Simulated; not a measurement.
Structures of Li₄SiTe: which is lowest?

Plane-wave DFT with scalar-relativistic PAW potentials, cutoff 420 eV, Γ-centred meshes chosen by cell and gap, Gaussian smearing with energies taken to zero width. Every cell was relaxed (cell and atoms) in a run of its own, within the symmetry of its start. Functional: PBE.

Relaxed structures (starts from databases or built by putting these elements on another compound's sites):
A. P4/nbm, 12 atoms in the computed cell, a = 6.393 Å, c = 6.189 Å; sites (symmetry × multiplicity) Li ..m × 8, Si 422 × 2, Te 422 × 2; start: built
B. P4/mbm, 12 atoms in the computed cell, a = 6.368 Å, c = 7.805 Å; sites (symmetry × multiplicity) Li 4.. × 4 + m.2m × 4, Si m.mm × 2, Te 4/m.. × 2; start: built

Rank them by energy. Could pressure change the order?

| structure | group | E − E(lowest) (meV/atom) | V (Å³/atom) | gap on mesh (eV) |
| --- | --- | --- | --- | --- |
| A | P4/nbm | 0.0 | 21.08 | 0.00 |
| B | P4/mbm | 424 | 26.38 | 0.00 |

A is lowest, 424 meV/atom under B. The lowest is also the densest of these, so pressure wouldn't bring one of the others in at first order. Other structures may lie lower than all of these, and vibrations aren't counted.

Spin-orbit coupling is left out, which matters for the bands of heavy elements.

Time and hardware: of two timed runs behind this (PBE cell relaxation; inputs of 12 atoms), the shorter needed 1.9 min of wall time and the longer 3 min, on one thread of Arm Neoverse V1. Launch command: `dft run input.yaml --threads 1 --pin off --max-ram 2560MiB --backend cpu --events-out ev --progress --plain --runs-dir out`. The hosts were shared, and the program was a development build.
